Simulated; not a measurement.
# Boron, omega (AlB2-type) under RPBE: structure, energy and stiffness

Aim: take boron in the omega (AlB2-type) structure, relax it, solve it on a dense k-mesh, then scale the cell to 7 volumes from 88 to 112 % of the relaxed one and try a fit of the equation of state. Spin polarisation is left out. The k-meshes are 11×11×15 for the relaxation; 17×17×15 for the dense run; 14×14×12 for the volumes.

Program: an electronic-structure code. Level of theory: DFT RPBE, plane waves (420 eV) with PAW, scalar-relativistic; PAW files made under PBE, frozen cores solved again for the functional. These are calculated values, not measurements.

## Step 1: Starting point

The structure is hexagonal, space group P6/mmm (No. 191). Conventional cell: a = 3.333 Å, b = 3.333 Å, c = 2.043 Å, α = 90.00°, β = 90.00°, γ = 120.00°. B (site symmetry 6/mmm) has 14 B at 2.04 to 2.18 Å as nearest neighbours. Around B (site symmetry -6m2) lie 11 B at 1.92 to 2.18 Å.

Structure file:

```
CELL_PARAMETERS angstrom
3.33335 0.00000 0.00000
-1.66667 2.88676 0.00000
0.00000 0.00000 2.04334
ATOMIC_POSITIONS crystal
B 0.00000 0.00000 0.00000
B 0.33333 0.66667 0.50000
B 0.66667 0.33333 0.50000
```

## Step 2: Relaxing cell and atoms

Input file input.yaml:

```yaml
crystal:
  lattice:
    - [3.333348267, 0.0, 0.0]
    - [-1.6666741335, 2.8867642789, 0.0]
    - [0.0, 0.0, 2.0433424877]
  atoms:
    - { symbol: B, position: [0.0, 0.0, 0.0] }
    - { symbol: B, position: [0.3333333333, 0.6666666667, 0.5] }
    - { symbol: B, position: [0.6666666667, 0.3333333333, 0.5] }
hamiltonian:
  xc: rpbe
  pseudopotentials:
    kind: paw
    paw:
      B: "pseudopotentials/B.paw"
basis:
  ecutwfc: 420
  fft_grid_basis: typed
kpoints:
  mp_grid: { grid: [11, 11, 15], shift: [0, 0, 0] }
magnetization:
  spin_polarized: false
scf:
  occupations: { method: fermi_dirac, width: 0.1 }
relax:
  max_steps: 60
  f_tol: 0.01
  cell: {}
```

Command:

```console
$ dft run input.yaml --threads 2 --pin off --max-ram 5120MiB --backend cpu --events-out ev --progress --plain --runs-dir out
```

Output:

```text
Warning: RAYON_NUM_THREADS=2 ignored (pool sized by the plan → 2); use --threads N
Engine: dft, x86_64-unknown-linux-gnu
Pseudopotentials: kind: paw
Pseudopotential: B, paw, valence charge 3, recommended cutoff 420 eV (normal), <dir>
Functional definition: RPBE
  parameter kappa = 0.804
  parameter beta = 0.06672455060314922
  exchange = rpbe_x(kappa = kappa, mu = beta*pi^2/3)
  correlation = pbe_c(beta = beta)
Crystal: 3 atoms, lattice volume = 19.662 Å³
Basis set: ecut = 420 eV, 403 PW (Γ), exchange–correlation on 48×48×30 points (8 copies of the dense FFT grid, shifted against one another)
Bands: 9, of which v1, the nominal top of the filled ones, is band 5 counted from 1 (4 counted from 0)
Symmetry: 24 space group operations
Space group: P6/mmm (ITA 191), of the structure as read, at distance tolerance 2.7e-5 Å
k-points: 128 of 1815
Non-local potential: B, projectors of the file, l = 0: 2, l = 1: 2, l = 2: 1
PAW form: soft (Blöchl's): semilocal exchange-correlation on the pseudo side does not see the compensation charge
PAW frozen core: B, regenerated for the run's functional, and the local potential with it (the file was generated under x = pbe(κ = 0.804, μ = 0.2195149727645171), c = pbe(β = 0.06672455060314922))
PAW one-centre angular grid: B, 110 points (default); XC on 64 Gauss nodes
Initial density: superposition of atomic densities (neutral atoms: chi_scale 0, normalization atom), corrected by the library's trained network
Initial wavefunctions: pseudopotential atomic-orbital guess
Functional: x = rpbe, c = pbe(β = 0.06672455060314922)
SCF iter   1: F=—  HF=-466.226591 eV  |F-HF|=—  |Δ(HF+E_count)|=         —  Δρ=7.21e-3  dr2=7.23e-3  ethr=1.77e-3  ⟨swp⟩=4.8  Hψ=7111  notcnv=0
preconditioner: auto → none  [metal: Δε(μ)=0.030 eV  Ē_g=12.234 eV  σ=0.100 eV  W_gap=0.07  n_scr=6 (ndim 8)  ℏωp=25.1 eV  f_vac=0.000  D(μ)=0.65/eV (n_scr^D=6)  sad-step TF]
SCF iter   2: F=—  HF=-466.225231 eV  |F-HF|=—  |Δ(HF+E_count)|=   1.36e-3  Δρ=4.37e-3  dr2=2.72e-3  ethr=8.03e-5  ⟨swp⟩=1.0  Hψ=2176  notcnv=0
SCF iter   3: F=—  HF=-466.224361 eV  |F-HF|=—  |Δ(HF+E_count)|=   8.69e-4  Δρ=1.63e-4  dr2=2.03e-6  ethr=3.02e-5  ⟨swp⟩=1.8  Hψ=1471  notcnv=0
SCF iter   4: F=—  HF=-466.224373 eV  |F-HF|=—  |Δ(HF+E_count)|=   1.16e-5  Δρ=1.56e-5  dr2=4.07e-8  ethr=2.25e-8  ⟨swp⟩=2.4  Hψ=1717  notcnv=0
iter 5 did not close the SCF: its close was put off for the readings that it lacked (scf_convergence_deferred on its scf_iter line)
SCF iter   5: F=-466.224373 eV  HF=-466.224373 eV  |F-HF|=3.08e-10  |Δ(HF+E_count)|=   3.46e-9  Δρ=2.51e-6  dr2=8.71e-10  ethr=4.52e-10  ⟨swp⟩=2.2  Hψ=1657  notcnv=0
SCF iter   6: F=-466.224373 eV  HF=-466.224373 eV  |F-HF|=3.07e-12  |Δ(HF+E_count)|=  3.02e-11  Δρ=3.98e-7  dr2=1.25e-11  ethr=9.68e-12  ⟨swp⟩=1.2  Hψ=3309  notcnv=0
SCF 1 converged in 6 iterations: F = -466.224373 eV  dr2 = 1.25e-11
relax step   1: F+E_penalty+E_count = -466.22437275 eV  Δ(F+E_penalty+E_count) = +0.000e0 eV  max|allowed force component| = 1.480e-16 eV/Å  Δτ_max = 0.0000 Å  P = -9.358 GPa  Ω = 19.662 Å³  (6 SCF iters, dr2 threshold 1.00e-7 eV, accepted)
Crystal: 3 atoms, lattice volume = 19.219 Å³
Basis set: ecut = 420 eV, 379 PW (Γ), exchange–correlation on 48×48×30 points (8 copies of the dense FFT grid, shifted against one another)
Initial density: handed on by an earlier stage of this run
Initial wavefunctions: those handed on with the density
iter 1 solved again at ethr=1.10e-5 eV; its pass at ethr=3.10e-3 eV (dr2=9.87e-4 eV) is discarded
SCF iter   1: F=—  HF=-466.247404 eV  |F-HF|=—  |Δ(HF+E_count)|=         —  Δρ=2.24e-3  dr2=9.95e-4  ethr=1.10e-5  ⟨swp⟩=1.0  Hψ=8457  notcnv=0
preconditioner: auto → none  [metal: Δε(μ)=0.032 eV  Ē_g=12.452 eV  σ=0.100 eV  W_gap=0.08  n_scr=6 (ndim 8)  ℏωp=25.4 eV  f_vac=0.000  D(μ)=0.62/eV (n_scr^D=6)]
SCF iter   2: F=—  HF=-466.247134 eV  |F-HF|=—  |Δ(HF+E_count)|=   2.70e-4  Δρ=9.39e-4  dr2=1.66e-4  ethr=1.10e-5  ⟨swp⟩=1.0  Hψ=1152  notcnv=0
SCF iter   3: F=—  HF=-466.247086 eV  |F-HF|=—  |Δ(HF+E_count)|=   4.75e-5  Δρ=4.59e-5  dr2=1.00e-7  ethr=1.84e-6  ⟨swp⟩=1.8  Hψ=1488  notcnv=0
iter 4 did not close the SCF: its close was put off for the readings that it lacked (scf_convergence_deferred on its scf_iter line)
SCF iter   4: F=-466.247086 eV  HF=-466.247086 eV  |F-HF|=1.58e-9  |Δ(HF+E_count)|=   5.09e-8  Δρ=3.96e-6  dr2=2.92e-9  ethr=1.11e-9  ⟨swp⟩=2.4  Hψ=1727  notcnv=0
iter 5 did not close the SCF: its close was put off for the readings that it lacked (scf_convergence_deferred on its scf_iter line)
SCF iter   5: F=-466.247086 eV  HF=-466.247086 eV  |F-HF|=7.96e-13  |Δ(HF+E_count)|=  3.51e-10  Δρ=2.94e-7  dr2=6.62e-12  ethr=3.24e-11  ⟨swp⟩=2.0  Hψ=1541  notcnv=0
SCF iter   6: F=-466.247086 eV  HF=-466.247086 eV  |F-HF|=1.14e-13  |Δ(HF+E_count)|=  2.27e-12  Δρ=5.26e-8  dr2=1.94e-13  ethr=1.00e-12  ⟨swp⟩=1.0  Hψ=2821  notcnv=0
SCF 2 converged in 6 iterations: F = -466.247086 eV  dr2 = 1.94e-13
relax step   2: F+E_penalty+E_count = -466.24708619 eV  Δ(F+E_penalty+E_count) = -2.271e-2 eV  max|allowed force component| = 3.701e-17 eV/Å  Δτ_max = 0.0000 Å  P = -4.885 GPa  Ω = 19.219 Å³  energy of the carried Pulay correction = +8.422e-4 eV  (6 SCF iters, dr2 threshold 3.00e-7 eV, accepted)
Crystal: 3 atoms, lattice volume = 18.714 Å³
iter 1 solved again at ethr=3.11e-5 eV; its pass at ethr=3.10e-3 eV (dr2=2.80e-3 eV) is discarded
SCF iter   1: F=—  HF=-466.259658 eV  |F-HF|=—  |Δ(HF+E_count)|=         —  Δρ=4.37e-3  dr2=2.82e-3  ethr=3.11e-5  ⟨swp⟩=1.0  Hψ=9118  notcnv=0
preconditioner: auto → none  [metal: Δε(μ)=0.056 eV  Ē_g=12.725 eV  σ=0.100 eV  W_gap=0.14  n_scr=6 (ndim 8)  ℏωp=25.8 eV  f_vac=0.000  D(μ)=0.61/eV (n_scr^D=6)]
SCF iter   2: F=—  HF=-466.258914 eV  |F-HF|=—  |Δ(HF+E_count)|=   7.44e-4  Δρ=1.85e-3  dr2=4.85e-4  ethr=3.11e-5  ⟨swp⟩=1.0  Hψ=1152  notcnv=0
SCF iter   3: F=—  HF=-466.258759 eV  |F-HF|=—  |Δ(HF+E_count)|=   1.55e-4  Δρ=6.68e-5  dr2=2.44e-7  ethr=5.39e-6  ⟨swp⟩=1.3  Hψ=1292  notcnv=0
SCF iter   4: F=—  HF=-466.258764 eV  |F-HF|=—  |Δ(HF+E_count)|=   5.74e-6  Δρ=7.40e-6  dr2=2.71e-9  ethr=2.71e-9  ⟨swp⟩=2.1  Hψ=1673  notcnv=0
iter 5 did not close the SCF: its close was put off for the readings that it lacked (scf_convergence_deferred on its scf_iter line)
SCF iter   5: F=-466.258764 eV  HF=-466.258764 eV  |F-HF|=3.39e-11  |Δ(HF+E_count)|=   2.41e-9  Δρ=6.23e-7  dr2=6.66e-11  ethr=3.01e-11  ⟨swp⟩=2.3  Hψ=1700  notcnv=0
SCF iter   6: F=-466.258764 eV  HF=-466.258764 eV  |F-HF|=0.00e0  |Δ(HF+E_count)|=  6.42e-12  Δρ=7.60e-8  dr2=4.66e-13  ethr=1.00e-12  ⟨swp⟩=1.0  Hψ=3056  notcnv=0
SCF 3 converged in 6 iterations: F = -466.258764 eV  dr2 = 4.66e-13
relax step   3: F+E_penalty+E_count = -466.25876440 eV  Δ(F+E_penalty+E_count) = -1.168e-2 eV  max|allowed force component| = 7.401e-17 eV/Å  Δτ_max = 0.0000 Å  P = +1.199 GPa  Ω = 18.714 Å³  energy of the carried Pulay correction = +1.847e-3 eV  (6 SCF iters, dr2 threshold 3.00e-7 eV, accepted)
[... from here on, the SCF cycles and remarks between the steps are left out ...]
relax step   4: F+E_penalty+E_count = -466.26044701 eV  Δ(F+E_penalty+E_count) = -1.683e-3 eV  max|allowed force component| = 9.869e-17 eV/Å  Δτ_max = 0.0000 Å  P = +1.054 GPa  Ω = 18.749 Å³  energy of the carried Pulay correction = +1.794e-3 eV  (6 SCF iters, dr2 threshold 3.00e-7 eV, accepted)
relax step   5: F+E_penalty+E_count = -466.31166968 eV  Δ(F+E_penalty+E_count) = -5.122e-2 eV  max|allowed force component| = 7.401e-17 eV/Å  Δτ_max = 0.0000 Å  P = +1.840 GPa  Ω = 18.997 Å³  energy of the carried Pulay correction = +1.466e-3 eV  (6 SCF iters, dr2 threshold 3.00e-7 eV, accepted)
relax step   6: F+E_penalty+E_count = -466.47546665 eV  Δ(F+E_penalty+E_count) = -1.638e-1 eV  max|allowed force component| = 7.401e-17 eV/Å  Δτ_max = 0.0000 Å  P = +3.015 GPa  Ω = 19.134 Å³  energy of the carried Pulay correction = +1.363e-3 eV  (5 SCF iters, dr2 threshold 3.00e-7 eV, accepted)
relax step   7: F+E_penalty+E_count = -466.68252955 eV  Δ(F+E_penalty+E_count) = -2.071e-1 eV  max|allowed force component| = 1.850e-16 eV/Å  Δτ_max = 0.0000 Å  P = +4.201 GPa  Ω = 19.243 Å³  energy of the carried Pulay correction = +1.321e-3 eV  (5 SCF iters, dr2 threshold 3.00e-7 eV, accepted)
relax step   8: F+E_penalty+E_count = -466.97345852 eV  Δ(F+E_penalty+E_count) = -2.909e-1 eV  max|allowed force component| = 9.869e-17 eV/Å  Δτ_max = 0.0000 Å  P = +4.792 GPa  Ω = 19.302 Å³  energy of the carried Pulay correction = +1.380e-3 eV  (5 SCF iters, dr2 threshold 3.00e-7 eV, accepted)
relax step   9: F+E_penalty+E_count = -467.38251006 eV  Δ(F+E_penalty+E_count) = -4.091e-1 eV  max|allowed force component| = 4.441e-16 eV/Å  Δτ_max = 0.0000 Å  P = +6.933 GPa  Ω = 19.149 Å³  energy of the carried Pulay correction = +1.844e-3 eV  (6 SCF iters, dr2 threshold 3.00e-7 eV, accepted)
relax step  10: F+E_penalty+E_count = -467.73598785 eV  Δ(F+E_penalty+E_count) = -3.535e-1 eV  max|allowed force component| = 1.110e-16 eV/Å  Δτ_max = 0.0000 Å  P = +10.638 GPa  Ω = 19.008 Å³  energy of the carried Pulay correction = +2.297e-3 eV  (6 SCF iters, dr2 threshold 3.00e-7 eV, accepted)
relax step  11: F+E_penalty+E_count = -467.86321129 eV  Δ(F+E_penalty+E_count) = -1.272e-1 eV  max|allowed force component| = 1.789e-16 eV/Å  Δτ_max = 0.0000 Å  P = +7.298 GPa  Ω = 19.443 Å³  energy of the carried Pulay correction = +1.628e-3 eV  (6 SCF iters, dr2 threshold 3.00e-7 eV, accepted)
relax step  12: F+E_penalty+E_count = -467.87463440 eV  Δ(F+E_penalty+E_count) = -1.142e-2 eV  max|allowed force component| = 3.701e-17 eV/Å  Δτ_max = 0.0000 Å  P = -4.802 GPa  Ω = 20.504 Å³  energy of the carried Pulay correction = -2.301e-4 eV  (6 SCF iters, dr2 threshold 3.00e-7 eV, accepted)
relax step  13: F+E_penalty+E_count = -467.88277236 eV  Δ(F+E_penalty+E_count) = -8.138e-3 eV  max|allowed force component| = 7.401e-17 eV/Å  Δτ_max = 0.0000 Å  P = -0.057 GPa  Ω = 20.113 Å³  energy of the carried Pulay correction = +4.746e-4 eV  (6 SCF iters, dr2 threshold 3.00e-7 eV, accepted)
relax step  14: F+E_penalty+E_count = -467.88281336 eV  Δ(F+E_penalty+E_count) = -4.100e-5 eV  max|allowed force component| = 3.269e-16 eV/Å  Δτ_max = 0.0000 Å  P = -0.006 GPa  Ω = 20.104 Å³  energy of the carried Pulay correction = +4.878e-4 eV  (6 SCF iters, dr2 threshold 3.00e-7 eV, accepted)
relax step  15: F+E_penalty+E_count = -467.97839573 eV  Δ(F+E_penalty+E_count) = -9.558e-2 eV  max|allowed force component| = 2.591e-16 eV/Å  Δτ_max = 0.0000 Å  P = +2.394 GPa  Ω = 20.104 Å³  stress off target by 7.29e0 GPa  SCF on the basis re-selected at this cell (its energy is not comparable with the rows above)  (6 SCF iters)
relax step  16: F+E_penalty+E_count = -467.98304717 eV  Δ(F+E_penalty+E_count) = -4.651e-3 eV  max|allowed force component| = 1.850e-16 eV/Å  Δτ_max = 0.0000 Å  P = +0.187 GPa  Ω = 20.369 Å³  energy of the carried Pulay correction = -5.970e-4 eV  (6 SCF iters, dr2 threshold 3.00e-7 eV, accepted)
relax step  17: F+E_penalty+E_count = -467.98303818 eV  Δ(F+E_penalty+E_count) = +8.988e-6 eV  max|allowed force component| = 1.480e-16 eV/Å  Δτ_max = 0.0000 Å  P = +0.008 GPa  Ω = 20.393 Å³  energy of the carried Pulay correction = -6.525e-4 eV  (6 SCF iters, dr2 threshold 3.00e-7 eV, accepted)
relax step  18: F+E_penalty+E_count = -467.98370095 eV  Δ(F+E_penalty+E_count) = -6.628e-4 eV  max|allowed force component| = 1.480e-16 eV/Å  Δτ_max = 0.0000 Å  P = +0.021 GPa  Ω = 20.393 Å³  stress off target by 6.02e-2 GPa  SCF on the basis re-selected at this cell (its energy is not comparable with the rows above)  (7 SCF iters)
relax step  19: F+E_penalty+E_count = -467.98369575 eV  Δ(F+E_penalty+E_count) = +5.204e-6 eV  max|allowed force component| = 7.401e-17 eV/Å  Δτ_max = 0.0000 Å  P = +0.000 GPa  Ω = 20.396 Å³  energy of the carried Pulay correction = -5.592e-6 eV  (6 SCF iters, dr2 threshold 9.05e-9 eV, accepted)
iter 1 solved again at ethr=7.71e-8 eV; its pass at ethr=3.10e-3 eV (dr2=6.94e-6 eV) is discarded
SCF iter   1: F=—  HF=-467.983694 eV  |F-HF|=—  |Δ(HF+E_count)|=         —  Δρ=4.69e-7  dr2=7.89e-12  ethr=7.71e-8  ⟨swp⟩=3.2  Hψ=10559  notcnv=0
eigensolver tolerance schedule: the retry pair's looser diagonalisation over-reported the residual by 879978.56 of it (diagonalisation noise at an unbounded share of the residual, at the tolerance the schedule requests for it); recorded, not acted on — ethr = c·dr2/N_el stays at c = 1.0e-1
SCF iter   2: F=—  HF=-467.983698 eV  |F-HF|=—  |Δ(HF+E_count)|=   3.49e-6  Δρ=2.84e-7  dr2=2.33e-12  ethr=1.00e-12  ⟨swp⟩=2.7  Hψ=1981  notcnv=0
iter 3 did not close the SCF: its close was put off for the readings that it lacked (scf_convergence_deferred on its scf_iter line)
SCF iter   3: F=-467.983698 eV  HF=-467.983698 eV  |F-HF|=5.46e-12  |Δ(HF+E_count)|=  7.05e-12  Δρ=1.91e-7  dr2=9.95e-13  ethr=1.00e-12  ⟨swp⟩=1.0  Hψ=1152  notcnv=0
iter 4 did not close the SCF: its close was put off for the readings that it lacked (scf_convergence_deferred on its scf_iter line)
SCF iter   4: F=-467.983698 eV  HF=-467.983698 eV  |F-HF|=2.27e-13  |Δ(HF+E_count)|=  5.91e-12  Δρ=1.33e-8  dr2=1.00e-14  ethr=1.00e-12  ⟨swp⟩=1.0  Hψ=1152  notcnv=0
iter 5 did not close the SCF: its close was put off for the readings that it lacked (scf_convergence_deferred on its scf_iter line)
SCF iter   5: F=-467.983698 eV  HF=-467.983698 eV  |F-HF|=1.14e-13  |Δ(HF+E_count)|=  1.14e-13  Δρ=6.30e-9  dr2=1.88e-15  ethr=1.00e-12  ⟨swp⟩=1.0  Hψ=1152  notcnv=0
iter 6 did not close the SCF: its close was put off for the readings that it lacked (scf_convergence_deferred on its scf_iter line)
SCF iter   6: F=-467.983698 eV  HF=-467.983698 eV  |F-HF|=2.27e-13  |Δ(HF+E_count)|=  5.68e-14  Δρ=3.23e-9  dr2=5.28e-16  ethr=1.00e-12  ⟨swp⟩=1.0  Hψ=1152  notcnv=0
SCF iter   7: F=-467.983698 eV  HF=-467.983698 eV  |F-HF|=1.14e-13  |Δ(HF+E_count)|=  5.68e-14  Δρ=1.66e-9  dr2=1.33e-16  ethr=1.00e-12  ⟨swp⟩=1.2  Hψ=2847  notcnv=0
SCF 20 converged in 7 iterations: F = -467.983698 eV  dr2 = 1.33e-16
relax step  20: F+E_penalty+E_count = -467.98369796 eV  Δ(F+E_penalty+E_count) = -2.209e-6 eV  max|allowed force component| = 7.401e-17 eV/Å  Δτ_max = 0.0000 Å  P = +0.000 GPa  Ω = 20.396 Å³  stress off target by 3.27e-4 GPa  SCF on the basis re-selected at this cell (its energy is not comparable with the rows above)  (7 SCF iters)
basis re-selected at this cell: Δ(F+E_penalty+E_count) = -2.209e-6 eV, ΔP = -0.000 GPa vs the last step (what re-selecting the basis moved, of the pressure what is left beyond the Pulay correction that the steps carried, after the strain that the cell walked since its last selection, with what the two solves' SCF thresholds leave and, on support functions, any second-order correction that the steps lacked; it is no measure of the basis error at this ecutwfc). This SCF's stress stands 3.27e-4 GPa from its target on what of the cell is left free (relax.cell.stress_tol is 5.00e-2 GPa) and its largest allowed force component is 7.40e-17 eV/Å (relax.f_tol is 1.00e-2 eV/Å): within both
SCF converged after 7 iterations
Free energy (F): -467.983698 eV
Harris-Foulkes:  -467.983698 eV  (|F-HF|=1.14e-13)
Internal energy: -467.971135 eV  (E = F + TS)
E sigma→0 (E₀):  -467.977416 eV
Entropy (-TS):   -0.012563 eV (-4.188 meV/atom)
Fermi energy:    11.476344 eV
--- Per-component energies (eV) ---
  E_band       = 39.615785
  E_kinetic    = 141.725548
  E_local      = -29.695586  (includes V_loc(G=0)·N_el)
  E_nonlocal   = 34.489405
  E_hartree    = 6.744370
  E_xc         = -95.639362
  E_vxc        = -113.497519  (∫ρ·V_xc dr)
  E_paw        = -238.632644  (= ΣΔE_a)
  E_vpaw       = -6.894797  (= ΣTr[D̂ρ^β])
  E_aug_tail   = -0.000006  (compensation charges beyond the density's cutoff)
  E_ewald      = -286.931135
  E_core_change = -0.031725  (= ΣΔE_core)
  E_smearing   = -0.012563  (= −TS)
  E_closure    = 0.000000  (closes the sum)
  Σ components = -467.983698   (vs F -467.983698, Δ=0.00e0)
--- Forces (eV/Å), atoms counted from 1 ---
  atom   1  B     -0.00000000     0.00000000     0.00000000
  atom   2  B      0.00000000     0.00000000     0.00000000
  atom   3  B      0.00000000    -0.00000000    -0.00000000
  max |Σ_I F_I| component: 3.70e-17 eV/Å
--- Stress (GPa, compression-positive) ---
       -0.000127      -0.000000       0.000000
       -0.000000      -0.000127       0.000000
        0.000000       0.000000       0.000327
  P = ⅓ Tr σ = 0.0000 GPa (0.000 kbar)
--- Relaxed structure (17 steps of the walk, 17 accepted, 3 SCFs on fresh bases) ---
  F+E_penalty+E_count = -467.98369796 eV   max|allowed force component| = 7.401e-17 eV/Å   (the final SCF, on the basis selected at the relaxed cell)
  cell:  # Å, volume = 20.3958 Å³
    - [2.878315517904275, 1.6445361250479757e-33, 0.0]
    - [-1.4391577589521376, 2.492694358612065, 0.0]
    - [0.0, 0.0, 2.8427084702056438]
  atoms:
    - { symbol: B, position: [-5.2507831475501945e-34, 7.690857399340528e-35, 0.0] }
    - { symbol: B, position: [0.3333333333333333, 0.6666666666666666, 0.5] }
    - { symbol: B, position: [0.6666666666666666, 0.3333333333333333, 0.5] }
```

It took 12 s on 2 threads of Intel Xeon Platinum 8375C at 2.90GHz (Ice Lake), shared host; peak memory 0.36 GiB.

The walk, from the log:

```tsv
step	energy change (meV/atom)	largest force (eV/Å)	pressure (GPa)	volume (Å³/atom)
1	0.00	0.0000	-9.36	6.554
2	-7.57	0.0000	-4.89	6.406
3	-11.46	0.0000	1.20	6.238
4	-12.02	0.0000	1.05	6.250
5	-29.10	0.0000	1.84	6.332
6	-83.70	0.0000	3.01	6.378
7	-152.72	0.0000	4.20	6.414
8	-249.70	0.0000	4.79	6.434
9	-386.05	0.0000	6.93	6.383
10	-503.87	0.0000	10.64	6.336
11	-546.28	0.0000	7.30	6.481
12	-550.09	0.0000	-4.80	6.835
13	-552.80	0.0000	-0.06	6.704
14	-552.81	0.0000	-0.01	6.701
15	-584.67	0.0000	2.39	6.701
16	-586.22	0.0000	0.19	6.790
17	-586.22	0.0000	0.01	6.798
18	-586.44	0.0000	0.02	6.798
19	-586.44	0.0000	0.00	6.799
20	-586.44	0.0000	0.00	6.799
```

Steps that repeat a cell are solved on a basis chosen anew, so their changes of energy are no gain of the relaxation.

The cell of the run, before and after:

|  | before | after | change |
| --- | --- | --- | --- |
| a (Å) | 3.333 | 2.878 | -13.7 % |
| b (Å) | 3.333 | 2.878 | -13.7 % |
| c (Å) | 2.043 | 2.843 | +39.1 % |
| volume (Å³/atom) | 6.554 | 6.799 | +3.7 % |
| shortest distance (Å) | 1.925 | 1.662 | -13.7 % |
| space group (spins left aside) | P6/mmm | P6/mmm | same |

(Continued in part 2 of 2.)
